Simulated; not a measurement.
Trial structure of AlB₅As₆, not yet relaxed:

```yaml
crystal:
  lattice:
    - [3.59688, 0.00000, 0.00000]
    - [0.00000, 3.59688, 0.00000]
    - [0.00000, 0.00000, 15.26029]
  atoms:
    - { symbol: Al, position: [0.00000, 0.00000, 0.00000] }
    - { symbol: B, position: [0.00000, 0.00000, 0.66667] }
    - { symbol: B, position: [0.50000, 0.50000, 0.83333] }
    - { symbol: B, position: [0.50000, 0.50000, 0.16667] }
    - { symbol: B, position: [0.00000, 0.00000, 0.33333] }
    - { symbol: B, position: [0.50000, 0.50000, 0.50000] }
    - { symbol: As, position: [0.50000, 0.00000, 0.75000] }
    - { symbol: As, position: [0.00000, 0.50000, 0.91667] }
    - { symbol: As, position: [0.50000, 0.00000, 0.08333] }
    - { symbol: As, position: [0.00000, 0.50000, 0.25000] }
    - { symbol: As, position: [0.50000, 0.00000, 0.41667] }
    - { symbol: As, position: [0.00000, 0.50000, 0.58333] }
```

All numbers below come from an electronic-structure code, DFT PBE, scalar-relativistic, plane waves, PAW. Cutoff 420 eV; k points 6×6×1 on the computed 12-atom cell (Γ-centred); Gaussian smearing, width 0.10 eV; no spin polarisation.

Formation energies are uncorrected and refer to the elements' standard structures at the same level.

Q: What does a single point on this coarse mesh give?

A: The pressure is -4.1 GPa (the mean over three directions, positive in compression), the largest force is 4.57 eV/Å, and the energy is +0.17 eV/atom against the elements. The shortest distance is 2.20 Å.

Q: Is it a good guess?

A: A fair one: relaxing gains about 0.17 eV/atom in 10 ionic steps and ends at 0.000 eV/atom on the finer mesh. The symmetry stays P-4m2 (No. 115). The volume per atom shrinks by 6.9 %, from 16.5 to 15.3 Å³. The shortest distance goes from 2.20 Å (Al–As and B–As) to 2.10 Å (B–As). Conventional cell: a = 3.484 Å, c = 15.137 Å. Around Al lie 4 As at 2.39 Å; around B on a site of symmetry 2mm lie 4 As at 2.11 Å; As on its first site is surrounded by 4 B at 2.11 Å; 4 more sites not described.

The last run used a 10×10×4 mesh (in the run's order of axes) for its 12-atom cell and Gaussian smearing of 0.02 eV. The reference form of As is held partly by dispersion forces, which this level lacks. The relaxation can't lower the symmetry of the start, and the grade says only how near the guess is to its own end. A structure relaxed within its symmetry needn't be a true minimum.

Wall-clock times with 12 atoms in the input, where recorded: PBE single point, 17 s; PBE cell relaxation (2 runs), 2.1 to 8.2 min each. They ran on one thread of AMD EPYC (Zen 3). Launch command: `dft run input.yaml --threads 1 --pin off --max-ram 2560MiB --backend cpu --events-out ev --progress --plain --runs-dir out`. This isn't a like-for-like benchmark. The hosts were shared, so the times are rough. The program was a development build.
